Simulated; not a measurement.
Computed with an electronic-structure code (plane waves, PAW, 420 eV cutoff): PBEsol, scalar-relativistic, no spin polarisation, 8×8×8 k-mesh, Gaussian smearing of 0.05 eV. The datasets are the program's generated set soft_2.

A compound SrX has these computed properties.

```
Space group                                           : Pm-3m (No. 221)
Conventional cell                                     : a = 3.914 Å, b = 3.914 Å, c = 3.914 Å, α = 90.00°, β = 90.00°, γ = 90.00°
Volume                                                : 29.98 Å³/atom
Band gap                                              : zero (metallic)
Density of states at the Fermi level                  : 0.59 states/(eV·atom)
Formation energy from the elements (0 K, uncorrected) : -0.57 eV/atom
Bulk modulus (Birch–Murnaghan)                        : 35 GPa
Pressure derivative B0′                               : 4.6
```

Sites: Sr on 1a, X on 1b.

Question: Which element is X?
A. Au
B. Tl
C. Hg
D. Pb

Answer: C. X is Hg, so the compound is SrHg.

The start was a prototype's sites filled with these elements; the Crystallography Open Database holds the compound in this structure.

Spin–orbit coupling, which matters for such heavy elements, is left out.

Run times: 5 of the runs behind this (PBEsol single point; inputs of 2 atoms) needed 1.1 to 5.4 s of wall time each (median 1.2 s), on 4 threads (processor not recorded). The program was a development build.
